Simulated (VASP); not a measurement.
# Band-edge properties of SbAs (R-3m)

The runs below take SbAs at its given cell and follow the band edges through several levels. The start is a cell from a database of measured crystal structures.

Calculated with VASP 6.6.1; LDA; plane waves and PAW (Sb, As), in the first sound run; inputs show where later runs differ.

## 1. Set-up

The structure is trigonal, space group R-3m (No. 166). The conventional cell has a = 4.026 Å, b = 4.026 Å, c = 10.837 Å, α = 90.00°, β = 90.00°, γ = 120.00°. Nearest to Sb lie 6 As at 2.94 Å. Nearest to As lie 6 Sb at 2.94 Å. Farther neighbours are not listed.

## 2. Relaxation of the atoms

The cell is kept as given; the atoms are relaxed first, so that no residual force shifts the band edges.

INCAR reads:

```
SYSTEM = SbAs
PREC = Accurate
ENCUT = 400
EDIFF = 1E-06
NELM = 100
ISMEAR = 0
SIGMA = 0.02
LREAL = .FALSE.
ALGO = Normal
GGA = CA
NBANDS = 11
LORBIT = 11
LWAVE = .FALSE.
LCHARG = .FALSE.
KPAR = 4
IBRION = 2
NSW = 40
ISIF = 2
EDIFFG = -0.005
```

POSCAR reads:

```
SbAs
1.0
    2.0127501600      1.1620618460      3.6123330000
   -2.0127501600      1.1620618460      3.6123330000
    0.0000000000     -2.3241236930      3.6123330000
Sb As
1 1
Direct
    0.5000000000      0.5000000000      0.5000000000
    0.0000000000      0.0000000000      0.0000000000
```

KPOINTS reads:

```
Automatic mesh
0
Gamma
8 8 8
0 0 0
```

The projector-augmented-wave data sets are Sb and As (LDA family, release 64).

Run with:

```console
$ mpirun -np 4 vasp_std
```

Output:

```text
[banner, memory and clock lines left out]
running    4 mpi-ranks, on    1 nodes
 distrk:  each k-point on    1 cores,    4 groups
 distr:  one band on    1 cores,    1 groups

 POSCAR found type information on POSCAR SbAs
 POSCAR found :  2 types and       2 ions
 LDA part: xc-table for (Slater(with rela. corr.)+CA(PZ))
 , standard interpolation
 POSCAR, INCAR and KPOINTS ok, starting setup
 FFT: planning ... GRIDC
 FFT: planning ... GRID_SOFT
 FFT: planning ... GRID
 WAVECAR not read
 entering main loop
       N       E                     dE             d eps       ncg     rms          rms(c)
DAV:   1     0.199879344826E+02    0.19988E+02   -0.32959E+03  1430   0.597E+02
DAV:   2    -0.879072338426E+01   -0.28779E+02   -0.27700E+02  2011   0.989E+01
DAV:   3    -0.101313884057E+02   -0.13407E+01   -0.13167E+01  1754   0.210E+01
DAV:   4    -0.101423512283E+02   -0.10963E-01   -0.10960E-01  1653   0.222E+00
DAV:   5    -0.101424337230E+02   -0.82495E-04   -0.82495E-04  1640   0.222E-01    0.292E+00
DAV:   6    -0.100627993875E+02    0.79634E-01   -0.38569E-01  1517   0.200E+00    0.175E+00
DAV:   7    -0.100614433050E+02    0.13561E-02   -0.20406E-02  1691   0.820E-01    0.729E-01
DAV:   8    -0.100601109417E+02    0.13324E-02   -0.18349E-03  1532   0.204E-01    0.106E-01
DAV:   9    -0.100600238172E+02    0.87124E-04   -0.38947E-04  1599   0.862E-02    0.449E-02
DAV:  10    -0.100600259577E+02   -0.21405E-05   -0.26177E-05  1619   0.318E-02    0.373E-03
DAV:  11    -0.100600256579E+02    0.29987E-06   -0.28645E-06  1057   0.703E-03
   1 F= -.10060026E+02 E0= -.10059959E+02  d E =-.100600E+02
 curvature:   0.00 expect dE= 0.000E+00 dE for cont linesearch  0.000E+00
 trial: gam= 0.00000 g(F)=  0.996E-60 g(S)=  0.000E+00 ort = 0.000E+00 (trialstep = 0.100E+01)
 search vector abs. value=  0.100E-09
 reached required accuracy - stopping structural energy minimisation
```

Elapsed: 6.6 s, on 4 MPI ranks of Intel Xeon Platinum 8259CL at 2.50GHz (Skylake/Cascade Lake), shared host; peak memory 0.58 GiB; 23 s of CPU time.

The logs omit lines about the potential files and the build; timing stands in the text.

Parts of OUTCAR (step 2):

```text
ion  position               nearest neighbor table
   1  0.500  0.500  0.500-   2 2.94   2 2.94   2 2.94   2 2.94   2 2.94   2 2.94
   2  0.000  0.000  0.000-   1 2.94   1 2.94   1 2.94   1 2.94   1 2.94   1 2.94

  LATTYP: Found a trigonal (rhomboedric) cell.
 ALAT       =     4.2954045960
 COS(alpha) =     0.5608614332

 Subroutine GETGRP returns: Found 12 space group operations
 (whereof 12 operations were pure point group operations)

The static configuration has the point symmetry D_3d.

 Found     65 irreducible k-points:

   k-points           NKPTS =     65   k-points in BZ     NKDIM =     65   number of bands    NBANDS=     11

   dimension x,y,z NGX =    28 NGY =   28 NGZ =   28
   dimension x,y,z NGXF=    56 NGYF=   56 NGZF=   56

   ENCUT  =  400.0 eV  29.40 Ry    5.42 a.u.   7.00  7.00  7.00*2*pi/ulx,y,z

   NELECT =      10.0000    total number of electrons

 k-points in reciprocal lattice and weights: Automatic mesh
   0.00000000  0.00000000  0.00000000       0.002
   0.12500000  0.00000000 -0.00000000       0.012
   0.25000000  0.00000000 -0.00000000       0.012
   0.37500000 -0.00000000 -0.00000000       0.012
   0.50000000  0.00000000 -0.00000000       0.006
   0.12500000  0.12500000 -0.00000000       0.012
   0.25000000  0.12500000  0.00000000       0.023
   0.37500000  0.12500000 -0.00000000       0.023
   0.50000000  0.12500000  0.00000000       0.023
[...]
-0.37500000  0.50000000  0.37500000       0.012
   0.50000000  0.50000000  0.50000000       0.002

 average (electrostatic) potential at core
       1 -87.6074       2 -51.8154

 E-fermi :   6.2858

 k-point     1 :       0.0000    0.0000    0.0000
  band No.  band energies     occupation
      1      -7.0708      2.00000
      2       1.0328      2.00000
      3       3.8539      2.00000
      4       5.0292      2.00000
      5       5.0292      2.00000
      6       9.7996      0.00000
      7       9.7996      0.00000
      8      10.2324      0.00000
      9      11.0503      0.00000
     10      12.1669      0.00000
    ...

 k-point     2 :       0.1250    0.0000   -0.0000
  band No.  band energies     occupation
      1      -6.8843      2.00000
      2       0.4087      2.00000
      3       4.0069      2.00000
      4       5.0258      2.00000
      5       5.1372      2.00000
      6       9.0316      0.00000
      7       9.0737      0.00000
      8       9.4441      0.00000
      9      11.5274      0.00000
     10      11.8314      0.00000
    ...

 k-point     3 :       0.2500    0.0000   -0.0000
  band No.  band energies     occupation
      1      -6.3336      2.00000
      2      -0.9648      2.00000
      3       4.2421      2.00000
      4       5.0746      2.00000
      5       5.4156      2.00000
      6       7.6373      0.00000
      7       7.8336      0.00000
      8       8.2383      0.00000
      9      11.9380      0.00000
     10      12.8805      0.00000
    ...

  Total       -1.2743422     -1.2743422     -2.5812597     -0.0000000      0.0000000      0.0000000
  in kB      -40.2752748    -40.2752747    -81.5800829     -0.0000000      0.0000000      0.0000000
  external PRESSURE =     -54.0435441 kB  Pullay stress =       0.0000000 kB

  energy-cutoff  :      400.00
  volume of cell :       50.69
      direct lattice vectors                 reciprocal lattice vectors
     2.012750160  1.162061846  3.612333000     0.248416326  0.143423233  0.092276469
    -2.012750160  1.162061846  3.612333000    -0.248416326  0.143423233  0.092276469
     0.000000000 -2.324123693  3.612333000     0.000000000 -0.286846466  0.092276469

 POSITION                                       TOTAL-FORCE (eV/Angst)
 -----------------------------------------------------------------------------------
      0.00000     -0.00000      5.41850         0.000000      0.000000      0.000000
      0.00000      0.00000      0.00000        -0.000000     -0.000000     -0.000000
 -----------------------------------------------------------------------------------
    total drift:                                0.000000      0.000000      0.000000

  FREE ENERGIE OF THE ION-ELECTRON SYSTEM (eV)
  ---------------------------------------------------
  free  energy   TOTEN  =       -10.0600256579 eV

  energy  without entropy=      -10.0598923452  energy(sigma->0) =      -10.05995900

 reached required accuracy - stopping structural energy minimisation

 total charge
# of ion       s       p       d       tot
------------------------------------------
    1        1.241   1.057   0.047   2.345
    2        1.303   1.353   0.033   2.689
--------------------------------------------------
tot          2.544   2.409   0.080   5.034

[... 3 further parts left out ...]
```

CONTCAR:

```
SbAs
   1.00000000000000
     2.0127501600000000    1.1620618460000001    3.6123330000000000
    -2.0127501600000000    1.1620618460000001    3.6123330000000000
     0.0000000000000000   -2.3241236930000002    3.6123330000000000
  Sb              As
     1     1
Direct
     0.5000000000000000    0.5000000000000000    0.5000000000000000
     0.0000000000000000    0.0000000000000000    0.0000000000000000
```

The k-mesh is coarse for a metal. The run keeps the 12 symmetry operations of its start, so it cannot find a distortion of lower symmetry.

The forces vanish from the start, and no atom moves.

This step gave:

| Property | Result |
| --- | --- |
| SCF cycles | 11 |
| electrons | 10 |
| bands | 11 |
| irreducible k-points | 65 |
| symmetry operations | 12 |
| free energy (TOTEN) | -10.06 eV |
| energy at zero smearing | -10.06 eV |
| Fermi energy | 6.286 eV |
| pressure | -5.404 GPa |
| metallic | yes |

## 3. Bands on a dense mesh

A dense even mesh and a path are solved together, since either alone can miss a band edge.

INCAR, as its differences from that of step 2:

```diff
@@ -10,3 +10,3 @@
 GGA = CA
-NBANDS = 11
+NBANDS = 17
 LORBIT = 11
@@ -15,5 +15,2 @@
 KPAR = 4
-IBRION = 2
-NSW = 40
 ISIF = 2
-EDIFFG = -0.005
```

POSCAR is that of step 2.

KPOINTS reads:

```
Automatic mesh
0
Gamma
12 12 12
0 0 0
```

KPOINTS_OPT reads:

```
Line mode
24
Line-mode
Reciprocal
  0.00000000   0.00000000   0.00000000 GAMMA
  0.50000000   0.00000000   0.00000000 L

  0.50000000   0.00000000   0.00000000 L
  0.50000000   0.23565754  -0.23565754 B1

  0.76434246   0.50000000   0.23565754 B
  0.50000000   0.50000000   0.50000000 Z

  0.50000000   0.50000000   0.50000000 Z
  0.00000000   0.00000000   0.00000000 GAMMA

  0.00000000   0.00000000   0.00000000 GAMMA
  0.36782877   0.00000000  -0.36782877 X

  0.63217123   0.36782877   0.00000000 Q
  0.50000000   0.50000000   0.00000000 F

  0.50000000   0.50000000   0.00000000 F
  0.63217123   0.63217123   0.23565754 P1

  0.63217123   0.63217123   0.23565754 P1
  0.50000000   0.50000000   0.50000000 Z

  0.50000000   0.00000000   0.00000000 L
  0.76434246   0.36782877   0.36782877 P
```

Run with:

```console
$ mpirun -np 4 vasp_std
```

Output:

```text
[... set-up lines as in an earlier step ...]
 entering main loop
       N       E                     dE             d eps       ncg     rms          rms(c)
DAV:   1     0.175570983483E+02    0.17557E+02   -0.31297E+03  6426   0.387E+02
DAV:   2    -0.900863416625E+01   -0.26566E+02   -0.25480E+02  8681   0.780E+01
DAV:   3    -0.101339035161E+02   -0.11253E+01   -0.11186E+01  7543   0.143E+01
DAV:   4    -0.101406881557E+02   -0.67846E-02   -0.67839E-02  8134   0.142E+00
DAV:   5    -0.101407515165E+02   -0.63361E-04   -0.63360E-04  7907   0.138E-01    0.291E+00
DAV:   6    -0.100628913643E+02    0.77860E-01   -0.34834E-01  7154   0.131E+00    0.170E+00
DAV:   7    -0.100612501687E+02    0.16412E-02   -0.14629E-02  7880   0.491E-01    0.784E-01
DAV:   8    -0.100598942939E+02    0.13559E-02   -0.15979E-03  7012   0.139E-01    0.688E-02
DAV:   9    -0.100598343190E+02    0.59975E-04   -0.39268E-04  7324   0.525E-02    0.390E-02
DAV:  10    -0.100598345762E+02   -0.25721E-06   -0.45340E-05  6899   0.243E-02    0.350E-03
DAV:  11    -0.100598343867E+02    0.18943E-06   -0.32222E-06  7118   0.702E-03
   1 F= -.10059834E+02 E0= -.10059750E+02  d E =-.168772E-03
 Start KPOINTS_OPT (optional k-point list driver)
k-point batch [1-189\216]
       N       E                     dE             ncg
DAV:   1     0.674915897464E+04   -0.37341E+05     6426
DAV:   2     0.180906717680E+04   -0.49401E+04     8747
DAV:   3     0.159276771846E+04   -0.21630E+03     7713
DAV:   4     0.159145487583E+04   -0.13128E+01     8100
DAV:   5     0.159144273514E+04   -0.12141E-01     8167
DAV:   6     0.159144255788E+04   -0.17726E-03     8104
DAV:   7     0.159144255501E+04   -0.28720E-05     6702
DAV:   8     0.159144255467E+04   -0.33330E-06     5557
k-point batch [190-216\216]
       N       E                     dE             ncg
DAV:   1     0.413744970409E+05   -0.65436E+04      918
DAV:   2     0.406721999000E+05   -0.70230E+03     1285
DAV:   3     0.406416006215E+05   -0.30599E+02     1044
DAV:   4     0.406414074175E+05   -0.19320E+00     1180
DAV:   5     0.406414054760E+05   -0.19415E-02     1065
DAV:   6     0.406414054465E+05   -0.29509E-04     1187
DAV:   7     0.406414054460E+05   -0.48496E-06      882
```

Wall time 33 s (4 MPI ranks); peak memory 1.1 GiB; 2.1 min of CPU time.

Parts of OUTCAR (step 3):

```text
The static configuration has the point symmetry D_3d.

 Found    189 irreducible k-points:

   k-points           NKPTS =    189   k-points in BZ     NKDIM =    189   number of bands    NBANDS=     17

   NELECT =      10.0000    total number of electrons

 E-fermi :   6.2796

 k-point     1 :       0.0000    0.0000    0.0000
  band No.  band energies     occupation
      1      -7.0706      2.00000
      2       1.0350      2.00000
      3       3.8533      2.00000
      4       5.0297      2.00000
      5       5.0297      2.00000
      6       9.8018      0.00000
      7       9.8018      0.00000
      8      10.2348      0.00000
      9      11.0509      0.00000
     10      12.1677      0.00000
    ...

 k-point     2 :       0.0833   -0.0000    0.0000
  band No.  band energies     occupation
      1      -6.9875      2.00000
      2       0.7404      2.00000
      3       3.9332      2.00000
      4       5.0267      2.00000
      5       5.0775      2.00000
      6       9.4268      0.00000
      7       9.4390      0.00000
      8       9.8255      0.00000
      9      11.2767      0.00000
     10      11.9444      0.00000
    ...

  Total       -1.2779240     -1.2779240     -2.4296155      0.0000000      0.0000000      0.0000000
  in kB      -40.3884773    -40.3884773    -76.7874054      0.0000000      0.0000000      0.0000000
  external PRESSURE =     -52.5214533 kB  Pullay stress =       0.0000000 kB

  FREE ENERGIE OF THE ION-ELECTRON SYSTEM (eV)
  ---------------------------------------------------
  free  energy   TOTEN  =       -10.0598343867 eV

  energy  without entropy=      -10.0596656144  energy(sigma->0) =      -10.05975000

 total charge
# of ion       s       p       d       tot
------------------------------------------
    1        1.244   1.057   0.047   2.348
    2        1.302   1.352   0.033   2.688
--------------------------------------------------
tot          2.546   2.409   0.080   5.036

[... 7 parts as in an earlier step ...]

[... 6 further parts left out ...]
```

Numbers from this step:

- bands: 17
- irreducible k-points: 189
- Fermi energy: 6.280 eV
- pressure: -5.252 GPa

The electronic bands at the labelled points (eV, zero at the Fermi level; # counts the bands kept):

| point | #1 | #2 | #3 | #4 | #5 | #6 | #7 | #8 |
| --- | --- | --- | --- | --- | --- | --- | --- | --- |
| Γ | -5.24 | -2.43 | -1.25 | -1.25 | 3.52 | 3.52 | 3.96 | 4.77 |
| 0.52 of the way | -7.38 | -2.01 | -1.19 | -0.84 | 1.24 | 1.45 | 1.86 | 5.72 |
| L | -9.80 | -1.23 | -0.86 | -0.75 | -0.08 | -0.06 | 0.44 | 8.29 |
| 0.52 of the way | -9.44 | -3.65 | -3.52 | -0.63 | -0.46 | 3.52 | 3.93 | 7.49 |
| B1 | -9.05 | -5.04 | -4.98 | -0.06 | 0.30 | 5.43 | 5.68 | 6.51 |
| jump to B | -9.05 | -5.04 | -4.98 | -0.06 | 0.30 | 5.43 | 5.68 | 6.51 |
| 0.52 of the way | -9.80 | -3.46 | -3.22 | 0.16 | 0.54 | 4.07 | 4.53 | 6.68 |
| Z | -10.23 | -0.45 | -0.45 | 0.34 | 0.34 | 0.41 | 1.23 | 8.41 |
| 0.52 of the way | -7.59 | -1.06 | -1.06 | -0.75 | 1.94 | 1.94 | 2.56 | 5.57 |
| Γ | -5.24 | -2.43 | -1.25 | -1.25 | 3.52 | 3.52 | 3.96 | 4.77 |
| 0.52 of the way | -7.70 | -3.29 | -0.84 | -0.20 | -0.05 | 0.19 | 4.44 | 5.66 |
| X | -8.97 | -5.36 | -3.34 | -2.77 | 3.04 | 3.27 | 5.25 | 6.29 |
| jump to Q | -8.97 | -5.36 | -3.34 | -2.77 | 3.04 | 3.27 | 5.25 | 6.29 |
| 0.48 of the way | -8.24 | -5.75 | -3.84 | -3.15 | 3.30 | 4.57 | 4.64 | 6.79 |
| F | -7.84 | -5.90 | -4.03 | -3.27 | 2.54 | 5.28 | 5.52 | 7.00 |
| 0.48 of the way | -8.20 | -5.81 | -3.68 | -3.16 | 2.86 | 4.74 | 5.14 | 6.78 |
| P1 | -9.01 | -5.51 | -2.84 | -2.78 | 3.52 | 3.73 | 4.33 | 6.15 |
| 0.52 of the way | -9.90 | -3.45 | -1.76 | -1.38 | 1.98 | 2.63 | 4.40 | 6.41 |
| Z | -10.23 | -0.45 | -0.45 | 0.34 | 0.34 | 0.41 | 1.23 | 8.41 |
| jump to L | -9.80 | -1.23 | -0.86 | -0.75 | -0.08 | -0.06 | 0.44 | 8.29 |
| 0.52 of the way | -9.55 | -4.06 | -1.97 | -1.68 | 1.64 | 2.00 | 3.18 | 5.76 |
| P | -9.01 | -5.51 | -2.84 | -2.78 | 3.52 | 3.73 | 4.33 | 6.15 |

Of the projections kept (Sb, As), the largest for each band there; the rest of the weight can lie on other orbitals:

| point | #1 | #2 | #3 | #4 | #5 | #6 | #7 | #8 |
| --- | --- | --- | --- | --- | --- | --- | --- | --- |
| Γ | Sb 0.51 | As 0.58 | As 0.63 | As 0.63 | Sb 0.63 | Sb 0.63 | Sb 0.58 | Sb 0.64 |
| L | Sb 0.91 | As 0.91 | Sb 0.78 | As 0.94 | Sb 0.94 | Sb 0.74 | As 0.56 | Sb 0.56 |
| B1 | Sb 0.96 | Sb 0.50 | As 0.53 | As 0.80 | Sb 0.83 | As 0.77 | As 0.72 | Sb 0.74 |
| B | Sb 0.96 | Sb 0.50 | As 0.53 | As 0.80 | Sb 0.83 | As 0.77 | As 0.72 | Sb 0.74 |
| Z | Sb 0.91 | As 0.94 | As 0.94 | Sb 0.94 | Sb 0.94 | Sb 0.56 | As 0.55 | As 0.58 |
| Γ | Sb 0.51 | As 0.58 | As 0.63 | As 0.63 | Sb 0.63 | Sb 0.63 | Sb 0.58 | Sb 0.64 |

The electronic bands as a text plot (rows in eV, shown from -8.0 to 5.9 only; labels by their first letter):

```
    5.6 |*****        ****        *  ******  *    **   *      * *
    5.0 |**          *    *        *******  *  * ****  **      *
    4.4 |           *     *               **    *   ***        **
    3.9 |*          *      *        ******      *    **  *      *
    3.3 |**        *       *       ****        *      **      * *
    2.7 |  *       *        *     **   *      *  ****  **      *
    2.1 |   *               *    **          **         ***   **
    1.5 |   **    *          * ***      *    *           *** **
    1.0 |    *** **          ** *        *  *             * **
    0.4 |     ****     *********          ***              **
   -0.2 |      ***  ****      * **       ***              * *
   -0.8 |   *********        * ****     * **              ****
   -1.3 |*********                ******** **            *   *
   -1.9 |   ***   *         *       *       **         ** * * **
   -2.5 |***       *       *         *****   **       **       **
   -3.1 |          *       *              *   ********   *   *
   -3.7 |           *     *                *   ***  *
   -4.2 |            *   *                  *     **    *     *
   -4.8 |             ***                    **        *       *
   -5.4 |**                          ***       **    **         *
   -6.0 |  *                        *            ****
   -6.6 |                          *    *
   -7.1 |   *                     *      *
   -7.7 |    *                            *       **
         Γ       L    B|B     Z      Γ        X|Q F  P    Z|L   P
```

At -5.3 GPa the cell is away from the equilibrium volume of this level: left free, it would shrink.

(Part 1 of 3 ends here.)

[Lines on the potential files, build, host, timing and source positions are cut from VASP's logs without a mark.]

[Logs are printed without paths, hosts, clocks, repeated set-up lines and the standing remarks that a program may print on its own settings, such as how far it seeks lower states.]

[Hosts, paths, dates, database ids (printed as entryN), source tags and the programs' standing remarks are cut or masked in the printed files.]

[In band tables of VASP the shares of atoms and orbitals are scaled to a sum of 1 inside the atoms' spheres.]

[Gaps and slopes under strain along one axis are those of the sampled path and mesh points; where strain splits equal valleys, another of them can be the edge.]
